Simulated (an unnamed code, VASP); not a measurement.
MoS2 in VASP and in the unnamed code

```xyz
3
Lattice="3.1348 0.0000 0.0000 -1.5674 2.7148 0.0000 0.0000 0.0000 32.0000" Properties=species:S:1:pos:R:3 pbc="T T T"
Mo    0.0000    0.0000   16.0000
S     0.0000    1.8099   17.6094
S     1.5674    0.9049   14.3906
```

The cell was built by a generator and needn't be a form met in nature.

Alike in both runs: functional PBE; dispersion D3(BJ); k mesh 15 × 15 × 1; occupations gaussian, width 0.1 eV; no spin polarisation.

The unnamed code relaxed the structure, and its values are those at the end. VASP's run is a single point on that final structure, the one shown.

```csv
,VASP,unnamed code
version,VASP 6.6.1,unnamed code
potentials or method,"VASP PAW PBE potentials, release 64 (Mo_sv, S)","scalar-relativistic, plane waves, PAW"
plane-wave cutoff (eV),520,420
valence electrons in the cell,26,26
```

The unnamed code gave:

```
gap on the k mesh at the Fermi level (eV)  : none
rms of the force components (eV/Å)         : 0.001
work function, face that differs most (eV) : 5.06
```

**Question.** Which values does VASP return?

**Answer.** gap on the k mesh at the Fermi level (eV): none; rms of the force components (eV/Å): 0.006; work function, face that differs most (eV): 5.03.

A gap of «none» marks a metal or a gap that the smearing closes.
